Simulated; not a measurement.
**Transmission past a defect: zigzag graphene nanoribbon (N = 5, H edges), N in place of one edge or surface C**

What does the defect do to the conductance?

Calculated with an electronic-structure code; DFT PBE, plane waves, PAW; relaxation of a wire's period, in the first sound run; inputs show where later runs differ.

**1. Set-up**

The cell holds 12 atoms: 2 H and 10 C. Its edges and angles: a = 18.370 Å, b = 7.000 Å, c = 2.460 Å, α = 90.0°, β = 90.0°, γ = 90.0°. Vacuum lies along a and b. The structure's axis is c.

**2. Relaxation of atoms and period**

Band widths follow the bond lengths, so the wire is relaxed first. The atoms and the third cell vector are free; the box across stays fixed as vacuum. Moments are seeded so that a magnetic state can form if it lies lower. A Fermi-Dirac smearing is set since the result may be a metal. The pressure printed is a third of the stress's trace over the whole box, vacuum included; only the stress along the axis is relaxed.

Contents of input.yaml:

```yaml
crystal:
  lattice:
    - [18.37, 0.0, 0.0]
    - [0.0, 7.0, 0.0]
    - [0.0, 0.0, 2.4595121467]
  atoms:
    - { symbol: H, position: [0.190528035, 0.5, 0.0] }
    - { symbol: C, position: [0.248775177, 0.5, 0.0], spin: 0.5 }
    - { symbol: C, position: [0.403375068, 0.5, 0.0] }
    - { symbol: C, position: [0.480675014, 0.5, 0.0] }
    - { symbol: C, position: [0.635274905, 0.5, 0.0] }
    - { symbol: C, position: [0.71257485, 0.5, 0.0] }
    - { symbol: C, position: [0.28742515, 0.5, 0.5] }
    - { symbol: C, position: [0.364725095, 0.5, 0.5] }
    - { symbol: C, position: [0.519324986, 0.5, 0.5] }
    - { symbol: C, position: [0.596624932, 0.5, 0.5] }
    - { symbol: C, position: [0.751224823, 0.5, 0.5], spin: -0.5 }
    - { symbol: H, position: [0.809471965, 0.5, 0.5] }
magnetization:
  spin_polarized: true
kpoints:
  mp_grid: { grid: [1, 1, 33] }
scf:
  occupations: { method: fermi_dirac, width: 0.05 }
hamiltonian:
  xc: pbe
relax:
  cell: { fix: [a, b, alpha, beta, gamma] }
  max_steps: 60
```

Command:

```sh
$ dft run input.yaml --threads 16 --pin off --max-ram 61440MiB --backend cuda --events-out ev --progress --plain --runs-dir out
```

Numbers of over 12 decimals in the logs are rounded to 6 here.

The program printed:

```text
Engine: dft, aarch64-unknown-linux-gnu
Pseudopotentials: kind: paw
Pseudopotential: H, paw, valence charge 1, recommended cutoff 420 eV (normal), H.paw
Pseudopotential: C, paw, valence charge 4, recommended cutoff 420 eV (normal), C.paw
Functional definition: PBE
  parameter kappa = 0.804
  parameter beta = 0.066725
  exchange = pbe_x(kappa = kappa, mu = beta*pi^2/3)
  correlation = pbe_c(beta = beta)
concurrent solve slots: 12 of 16 are kept, ahead of what memory takes: no pass of the eigensolver takes more rounds on 12
[...]
Crystal: 12 atoms, lattice volume = 316.269 Å³
Basis set: ecut = 420 eV, 6139 PW (Γ), exchange–correlation on 250×96×36 points (8 copies of the dense FFT grid, shifted against one another)
Bands: 34, of which v1, the nominal top of the filled ones, is band 21 counted from 1 (20 counted from 0)
Symmetry: 4 space group operations
Space group: Pmm2 (ITA 25), of the structure as read, at distance tolerance 6.8e-5 Å
Magnetic group: BNS 51.293 (UNI 391), of the structure as read, at distance tolerance 6.8e-5 Å
k-points: 17 of 33
Non-local potential: H, projectors of the file, l = 0: 2, l = 1: 1
Non-local potential: C, projectors of the file, l = 0: 2, l = 1: 2, l = 2: 1
PAW form: soft (Blöchl's): semilocal exchange-correlation on the pseudo side does not see the compensation charge
PAW one-centre angular grid: H, 110 points (default); XC on 64 Gauss nodes
PAW one-centre angular grid: C, 110 points (default); XC on 64 Gauss nodes
Initial density: superposition of atomic densities (neutral atoms: chi_scale 0, normalization atom)
Starting moments: Σ|m| = 1 μB on 2 of 12 sites
Starting magnetic order: antiferromagnet; an inversion exchanges its spin sublattices: spin-degenerate at every k-point
Initial wavefunctions: pseudopotential atomic-orbital guess
[...]
Functional: x = pbe(κ = 0.804, μ = 0.219515), c = pbe(β = 0.066725)
SCF iter   1: F=—  HF=-2547.567277 eV  |F-HF|=—  |Δ(HF+E_count)|=         —  Δρ=3.77e-2 (↑3.77e-2 ↓3.77e-2)  dr2=1.74e1  dr2_m=6.76e-2  M=0.000 μB ∫|m|=0.665 μB  β_m=0.30  ethr=3.10e-3  ⟨swp⟩=7.3  Hψ=6226  notcnv=0  defer=45
preconditioner: auto → Resta (q_TF=auto, 1.949 Å⁻¹)  ε∞=1.7  [insulator: Δε(μ)=0.423 eV  Ē_g=16.364 eV  σ=0.050 eV  W_gap=0.97  n_scr=42 (ndim 8)  ℏωp=13.5 eV  f_vac=0.568  D(μ)=0.15/eV (n_scr^D=0)  ε∞_Penn≈1.7  vacuum switching on, ρ_ref=1.9e-2 e/Å³]
spin=Collinear: Resta preconditioning applied to the charge; magnetization (m = ρ↑ − ρ↓) channel mixes plain (no charge-response kernel on spin).
SCF iter   2: F=—  HF=-2543.221054 eV  |F-HF|=—  |Δ(HF+E_count)|=    4.35e0  Δρ=2.42e-2 (↑2.42e-2 ↓2.42e-2)  dr2=6.75e0  dr2_m=3.61e-2  M=0.000 μB ∫|m|=0.683 μB  β_m=0.30  ethr=3.10e-3  ⟨swp⟩=3.0  Hψ=2510  notcnv=0  defer=210
[...]
SCF iter  10: F=—  HF=-2540.678853 eV  |F-HF|=—  |Δ(HF+E_count)|=   5.91e-5  Δρ=3.45e-5 (↑3.45e-5 ↓3.40e-5)  dr2=2.94e-7  dr2_m=3.30e-6  M=-0.000 μB ∫|m|=0.841 μB  β_m=0.30  ethr=1.54e-8  ⟨swp⟩=2.0  Hψ=1679  notcnv=0  defer=196
Mixer restart at iter 10: flushing history
spin-set hold released at iteration 10 (site moments contracting): the magnetisation degrees of freedom join the quasi-Newton model from the next iteration; the mixer history was flushed
SCF iter  11: F=—  HF=-2540.678887 eV  |F-HF|=—  |Δ(HF+E_count)|=   3.31e-5  Δρ=3.05e-5 (↑3.03e-5 ↓3.05e-5)  dr2=1.13e-7  dr2_m=2.63e-6  M=0.000 μB ∫|m|=0.842 μB  β_m=0.65  ethr=7.01e-10  ⟨swp⟩=2.6  Hψ=1810  notcnv=0  defer=196
[...]
SCF iter  17: F=-2540.678925 eV  HF=-2540.678925 eV  |F-HF|=8.50e-11  |Δ(HF+E_count)|=  2.31e-10  Δρ=1.75e-7 (↑1.73e-7 ↓1.75e-7)  dr2=3.91e-11  dr2_m=7.77e-11  M=-0.000 μB ∫|m|=0.849 μB  ethr=1.40e-11  ⟨swp⟩=3.0  Hψ=2695  notcnv=0
SCF 1 converged in 17 iterations: F = -2540.678925 eV  dr2 = 3.91e-11
  greatest PAW one-centre occupation: 0.678 electrons in one spin orbital (limit 2), on the C atom at site 10 (counted from 0), in its partial waves of l = 0
relax step   1: F+E_penalty+E_count = -2540.67892473 eV  Δ(F+E_penalty+E_count) = +0.000e0 eV  max|allowed force component| = 1.629e0 eV/Å  Δτ_max = 0.0000 Å  P = +0.623 GPa  Ω = 316.269 Å³  fix = [a, b, alpha, beta, gamma]  reactions: a +1.737, b +0.102 GPa  (17 SCF iters, dr2 threshold 1.00e-7 eV, accepted)
[...]
relax step   2: F+E_penalty+E_count = -2540.72737691 eV  Δ(F+E_penalty+E_count) = -4.845e-2 eV  max|allowed force component| = 7.610e-1 eV/Å  Δτ_max = 0.0172 Å  P = +0.198 GPa  Ω = 316.729 Å³  energy of the carried Pulay correction = -4.782e-4 eV  fix = [a, b, alpha, beta, gamma]  reactions: a +0.695, b +0.100 GPa  (10 SCF iters, dr2 threshold 1.20e-6 eV, accepted)
[...]
relax step   3: F+E_penalty+E_count = -2540.73988813 eV  Δ(F+E_penalty+E_count) = -1.251e-2 eV  max|allowed force component| = 3.413e-2 eV/Å  Δτ_max = 0.0145 Å  P = +0.113 GPa  Ω = 316.596 Å³  energy of the carried Pulay correction = -3.404e-4 eV  fix = [a, b, alpha, beta, gamma]  reactions: a +0.070, b +0.100 GPa  (10 SCF iters, dr2 threshold 1.20e-6 eV, accepted)
[...]
relax step   4: F+E_penalty+E_count = -2540.73989596 eV  Δ(F+E_penalty+E_count) = -7.832e-6 eV  max|allowed force component| = 4.296e-3 eV/Å  Δτ_max = 0.0011 Å  P = +0.054 GPa  Ω = 316.711 Å³  energy of the carried Pulay correction = -4.590e-4 eV  fix = [a, b, alpha, beta, gamma]  reactions: a +0.003, b +0.100 GPa  (6 SCF iters, dr2 threshold 7.28e-8 eV, accepted)
[...]
relax step   5: F+E_penalty+E_count = -2540.73985299 eV  Δ(F+E_penalty+E_count) = +4.297e-5 eV  max|allowed force component| = 2.305e-3 eV/Å  Δτ_max = 0.0003 Å  P = +0.041 GPa  Ω = 316.764 Å³  energy of the carried Pulay correction = -5.144e-4 eV  fix = [a, b, alpha, beta, gamma]  reactions: a +0.011, b +0.100 GPa  (6 SCF iters, dr2 threshold 8.94e-9 eV, accepted)
[...]
relax step   6: F+E_penalty+E_count = -2540.74031064 eV  Δ(F+E_penalty+E_count) = -4.577e-4 eV  max|allowed force component| = 2.459e-3 eV/Å  Δτ_max = 0.0000 Å  P = +0.042 GPa  Ω = 316.764 Å³  fix = [a, b, alpha, beta, gamma]  reactions: a +0.007, b +0.115 GPa  stress off target by 3.84e-3 GPa on what of the cell is left free  SCF on the basis re-selected at this cell (its energy is not comparable with the rows above)  (9 SCF iters)
[...]
Free energy (F): -2540.740311 eV
Harris-Foulkes:  -2540.740311 eV  (|F-HF|=0.00e0)
Internal energy: -2540.739306 eV  (E = F + TS)
E sigma→0 (E₀):  -2540.739808 eV
Entropy (-TS):   -0.001005 eV (-0.084 meV/atom)
Fermi energy:    -0.820678 eV
--- Per-component energies (eV) ---
  E_band       = -405.779443
  E_kinetic    = 933.973334
  E_local      = -8767.088227  (includes V_loc(G=0)·N_el)
  E_nonlocal   = 276.502610
  E_hartree    = 3917.977311
  E_xc         = -496.864764
  E_vxc        = -615.808354  (∫ρ·V_xc dr)
  E_paw        = -994.469568  (= ΣΔE_a)
  E_vpaw       = -69.310734  (= ΣTr[D̂ρ^β])
  E_aug_tail   = -0.002661  (compensation charges beyond the density's cutoff)
  E_ewald      = 2589.232659
  E_smearing   = -0.001005  (= −TS)
  E_closure    = -0.000000  (closes the sum)
  Σ components = -2540.740311   (vs F -2540.740311, Δ=0.00e0)
--- Forces (eV/Å), atoms counted from 1 ---
  atom   1  H      0.00131926     0.00000000     0.00000000
  atom   2  C     -0.00245942    -0.00000000    -0.00000000
  atom   3  C     -0.00133836    -0.00000000    -0.00000000
  atom   4  C      0.00101774    -0.00000000     0.00000000
  atom   5  C     -0.00122777     0.00000000    -0.00000000
  atom   6  C      0.00034346     0.00000000     0.00000000
  atom   7  C     -0.00035300    -0.00000000    -0.00000000
  atom   8  C      0.00124909     0.00000000     0.00000000
  atom   9  C     -0.00099355    -0.00000000    -0.00000000
  atom  10  C      0.00135971     0.00000000     0.00000000
  atom  11  C      0.00244554    -0.00000000     0.00000000
  atom  12  H     -0.00136265     0.00000000    -0.00000000
  max |Σ_I F_I| component: 3.56e-8 eV/Å
--- Stress (GPa, compression-positive) ---
        0.007103      -0.000000       0.000000
       -0.000000       0.115045       0.000000
        0.000000       0.000000       0.003840
  P = ⅓ Tr σ = 0.0420 GPa (0.420 kbar)
--- Band table (eV; the first three rows and the last of 34) ---
  k-point 0 ↑: bands = [... 17 lower, -4.8873, -4.1233, -4.0801, -3.7580, 1.6933, 2.0188, 2.4007, 2.5272, ... 9 higher]
  k-point 1 ↑: bands = [... 17 lower, -4.9579, -4.1887, -4.1015, -3.7384, 1.6899, 2.0390, 2.4222, 2.5479, ... 9 higher]
  k-point 2 ↑: bands = [... 17 lower, -5.0213, -4.3768, -4.1675, -3.6800, 1.6778, 2.0997, 2.4866, 2.6098, ... 9 higher]
  k-point 16 ↓: bands = [... 17 lower, -3.2081, -3.0671, -2.9990, -1.2472, -0.5359, 1.1528, 1.3493, 1.5824, ... 9 higher]
--- Relaxed structure (5 steps of the walk, 5 accepted, 1 SCFs on fresh bases) ---
  F+E_penalty+E_count = -2540.74031064 eV   max|allowed force component| = 2.459e-3 eV/Å   (the final SCF, on the basis selected at the relaxed cell)
  cell:  # Å, volume = 316.7641 Å³
    - [18.37, 0, 0]
    - [0, 7.0, 0]
    - [0, 0, 2.463365]
  atoms:
    - { symbol: H, position: [0.189149, 0.5, 0] }
    - { symbol: C, position: [0.248603, 0.5, 0.0] }
    - { symbol: C, position: [0.402734, 0.5, 0] }
    - { symbol: C, position: [0.480712, 0.5, 0] }
    - { symbol: C, position: [0.635725, 0.5, 0] }
    - { symbol: C, position: [0.714301, 0.5, 0] }
    - { symbol: C, position: [0.285699, 0.5, 0.5] }
    - { symbol: C, position: [0.364275, 0.5, 0.5] }
    - { symbol: C, position: [0.519288, 0.5, 0.5] }
    - { symbol: C, position: [0.597266, 0.5, 0.5] }
    - { symbol: C, position: [0.751397, 0.5, 0.5] }
    - { symbol: H, position: [0.810851, 0.5, 0.5] }
```

The job ended after 5 s (1 × NVIDIA GB200 with 16 threads of Arm Neoverse V2, shared host; peak memory 1.2 GiB; 24 s of CPU time).

The steps of the relaxation:

```csv
step,energy less that of the first step (eV),largest force component (eV/Å),pressure (GPa),volume (Å³)
1,0.0000,1.6286,0.62,316.27
2,-0.0485,0.7610,0.20,316.73
3,-0.0610,0.0341,0.11,316.60
4,-0.0610,0.0043,0.05,316.71
5,-0.0609,0.0023,0.04,316.76
6,-0.0614,0.0025,0.04,316.76
```

The log counts 1 steps on a newly chosen plane-wave basis, not all of them marked here; energy and pressure can jump at such steps.

Forces are held to the 4 operations that the run works with; a distortion that breaks them can't arise in this run.

```csv
cell as run,before,after,change
c (Å),2.460,2.463,+0.2 %
```

The atoms that moved most (Å, along periodic axes as changes of fractional coordinates times the final cell, across vacuum about the mean position):

```csv
atom,dx,dy,dz,length
C6,0.032,0.000,0.000,0.032
C7,-0.032,0.000,0.000,0.032
H12,0.025,0.000,0.000,0.025
H1,-0.025,0.000,0.000,0.025
C3,-0.012,0.000,0.000,0.012
C10,0.012,0.000,0.000,0.012
C8,-0.008,0.000,0.000,0.008
C5,0.008,0.000,0.000,0.008
```

Numbers from this step:

```yaml
energy_at_zero_smearing: -2540.7398 eV
absolute_moment: 0.8185 μB
cell_length_along_the_wire: 2.463 Å
```

The cell's length comes to 2.463 Å with an absolute moment of 0.82 μB a cell.

(Part 1 of 4 ends here.)

[Logs are printed without paths, hosts, clocks, repeated set-up lines and the standing remarks that a program may print on its own settings, such as how far it seeks lower states.]

[Hosts, paths, dates, database ids (printed as entryN), source tags and the programs' standing remarks are cut or masked in the printed files.]
